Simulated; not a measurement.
An input:

```yaml
crystal:
  lattice:
    - [2.7598270443, 0.0, 0.0]
    - [-1.3799135221, 2.3900803304, 0.0]
    - [0.0, 0.0, 4.4572270891]
  atoms:
    - { symbol: Re, position: [0.3333333333, 0.6666666667, 0.25] }
    - { symbol: Re, position: [0.6666666667, 0.3333333333, 0.75] }
hamiltonian:
  xc: r2scan
  pseudopotentials:
    kind: paw
    paw:
      Re: "pseudopotentials/Re.paw"
basis:
  ecutwfc: 500
  fft_grid_basis: typed
kpoints:
  mp_grid: { grid: [13, 13, 7], shift: [0, 0, 0] }
magnetization:
  spin_polarized: false
scf:
  occupations: { method: methfessel_paxton, width: 0.6 }
  lower_state_search: "off"
output:
  stress: true
  write_density: true
  write_potential: true
  elf: true
  volumetric_format: npy
```

Terminal output

```
band count auto-derived: 20 (N_el = 30.0; filled up to band 15; 19 by the electrons, moments and atoms)
Engine: dft, aarch64-unknown-linux-gnu
Pseudopotentials: kind: paw
Pseudopotential: Re, paw, valence charge 15, recommended cutoff 500 eV (meta_gga) 
Functional definition: r2SCAN
  parameter k0 = 0.174
  parameter k1 = 0.065
  parameter a1 = 4.9479
  exchange = r2scan_x(k0 = k0, k1 = k1, a1 = a1)
  correlation = r2scan_c
Crystal: 2 atoms, lattice volume = 29.401 Å³
Basis set: ecut = 500 eV, 713 PW (Γ), exchange–correlation on 96×96×144 points (64 copies of the dense FFT grid, shifted against one another)
Bands: 20, of which v1, the nominal top of the filled ones, is band 15 counted from 1 (14 counted from 0)
Symmetry: 24 space group operations
Space group: P63/mmc (ITA 194), of the structure as read, at distance tolerance 3.1e-5 Å
k-points: 84 of 1183
Non-local potential: Re, projectors of the file, l = 0: 3, l = 1: 2, l = 2: 2, l = 3: 1
PAW form: soft (Blöchl's): semilocal exchange-correlation on the pseudo side does not see the compensation charge
PAW frozen core: Re, regenerated for the run's functional (the file was generated under x = pbe(κ = 0.804, μ = 0.2195149727645171), c = pbe(β = 0.06672455060314922))
PAW one-centre angular grid: Re, 590 points (default); XC on 160 Gauss nodes
Initial density: superposition of atomic densities (neutral atoms: chi_scale 0, normalization atom), corrected by the library's trained network
Initial wavefunctions: pseudopotential atomic-orbital guess
Functional: x = r2scan, c = r2scan; τ floored in thin density (d = 2e-4 eV/Å³)
SCF iter   1: F=—  HF=-21761.576220 eV  |F-HF|=—  |Δ(HF+E_count)|=         —  Δρ=9.55e-3  dr2=1.23e-2  dr2_τ=1.67e-1  ethr=1.77e-3  ⟨swp⟩=5.0  Hψ=7346  notcnv=0
SCF iter   2: F=—  HF=-21761.613316 eV  |F-HF|=—  |Δ(HF+E_count)|=   3.71e-2  S|Δr|=    0.00e0  Δρ=5.69e-3  dr2=3.85e-3  dr2_τ=5.38e-4  ethr=4.09e-5  ⟨swp⟩=2.0  Hψ=2957  notcnv=0
SCF iter   3: F=—  HF=-21761.617197 eV  |F-HF|=—  |Δ(HF+E_count)|=   3.88e-3  S|Δr|=    0.00e0  Δρ=5.99e-4  dr2=6.82e-5  dr2_τ=2.16e-5  ethr=1.28e-5  ⟨swp⟩=3.0  Hψ=3070  notcnv=0
SCF iter   4: F=—  HF=-21761.617228 eV  |F-HF|=—  |Δ(HF+E_count)|=   3.07e-5  S|Δr|=    0.00e0  Δρ=1.47e-4  dr2=1.64e-6  dr2_τ=1.17e-6  ethr=2.27e-7  ⟨swp⟩=2.0  Hψ=2675  notcnv=0
SCF iter   5: F=—  HF=-21761.617230 eV  |F-HF|=—  |Δ(HF+E_count)|=   2.50e-6  S|Δr|=    0.00e0  Δρ=2.35e-5  dr2=1.14e-7  dr2_τ=3.30e-8  ethr=3.33e-10  ⟨swp⟩=11.0  Hψ=12388  notcnv=0
SCF iter   6: F=-21761.617230 eV  HF=-21761.617230 eV  |F-HF|=5.85e-9  |Δ(HF+E_count)|=   3.12e-9  S|Δr|=    0.00e0  Δρ=6.08e-6  dr2=3.29e-9  dr2_τ=1.32e-9  ethr=3.33e-10  ⟨swp⟩=7.8  Hψ=9408  notcnv=0
SCF 1 converged in 6 iterations: F = -21761.617230 eV  dr2 = 3.29e-9
SCF converged after 6 iterations
Stability not checked: this state was not tested for a lower state beside it, because cold or Methfessel-Paxton smearing, or corrected tetrahedra, fill the levels in a way that the test cannot read (fill_not_monotonic; see scf.lower_state_search)
Free energy (F): -21761.617230 eV
Harris-Foulkes:  -21761.617230 eV  (|F-HF|=5.85e-9)
Internal energy: -21761.632389 eV  (E = F + TS)
E sigma→0 (E₀):  -21761.621020 eV
Entropy (-TS):   0.015159 eV (7.579 meV/atom)
Fermi energy:    23.815751 eV
--- Per-component energies (eV) ---
  E_band       = -173.722977
  E_kinetic    = 1083.892507
  E_local      = -1515.861474  (includes V_loc(G=0)·N_el)
  E_nonlocal   = 98.610308
  E_hartree    = 544.837146
  E_xc         = -774.066509
  E_vxc        = -681.735164  (∫ρ·V_xc dr)
  E_paw        = -17378.330248  (= ΣΔE_a)
  E_vpaw       = -283.887709  (= ΣTr[D̂ρ^β])
  E_aug_tail   = -0.000068  (compensation charges beyond the density's cutoff)
  E_vtau       = 35.584644  (kinetic-family band-sum trace: ∫τ·v_τ [+ j·A + Jᵃ·Aᵃ] dr)
  E_ewald      = -3819.772309
  E_core_change = -0.941741  (= ΣΔE_core)
  E_smearing   = 0.015159  (= −TS)
  E_closure    = 0.000000  (closes the sum)
  Σ components = -21761.617230   (vs F -21761.617230, Δ=0.00e0)
--- Stress (GPa, compression-positive) ---
       -0.217645       0.000000       0.000000
        0.000000      -0.217645      -0.000000
        0.000000      -0.000000      -0.018441
  P = ⅓ Tr σ = -0.1512 GPa (-1.512 kbar)
--- Band table (eV; the first three rows and the last of 84) ---
  k-point 0: bands = ["-57.9084", "-57.7696", "-19.8405", "-18.7101", "-18.7101", "-18.5232", "-18.5232", "-18.4953", "13.4699", "16.8816", "22.1934", "22.2054", "22.2054", "23.0721", "23.0721", "24.0534", "24.0534", "24.3464", "27.3699", "27.3699"]
  k-point 1: bands = ["-57.9016", "-57.7765", "-19.7781", "-18.7010", "-18.7010", "-18.5667", "-18.5326", "-18.5326", "13.7263", "16.8925", "22.0404", "22.0905", "22.0905", "22.9166", "22.9166", "23.6748", "24.4009", "24.4009", "27.3921", "27.3921"]
  k-point 2: bands = ["-57.8824", "-57.7959", "-19.6013", "-18.7638", "-18.6752", "-18.6752", "-18.5587", "-18.5587", "14.4444", "16.8186", "21.6702", "21.9531", "21.9531", "22.3724", "22.5619", "22.5619", "25.1926", "25.1926", "27.3025", "27.3025"]
  k-point 83: bands = ["-57.7470", "-57.7440", "-19.5804", "-19.5727", "-19.3082", "-19.2239", "-18.7613", "-18.7392", "18.9061", "18.9362", "19.9273", "20.1104", "21.4221", "21.6095", "23.6692", "24.2424", "27.2933", "27.5817", "32.6686", "33.2785"]
```

Command:

```sh
dft run input.yaml --threads 2 --pin off --max-ram 5120MiB --backend cpu --events-out ev --progress --plain --runs-dir out
```

On 2 threads of Arm Neoverse V1 (shared host) this took about 4.9 s of wall time and 9.3 s of CPU time, with 0.41 GiB at the peak.
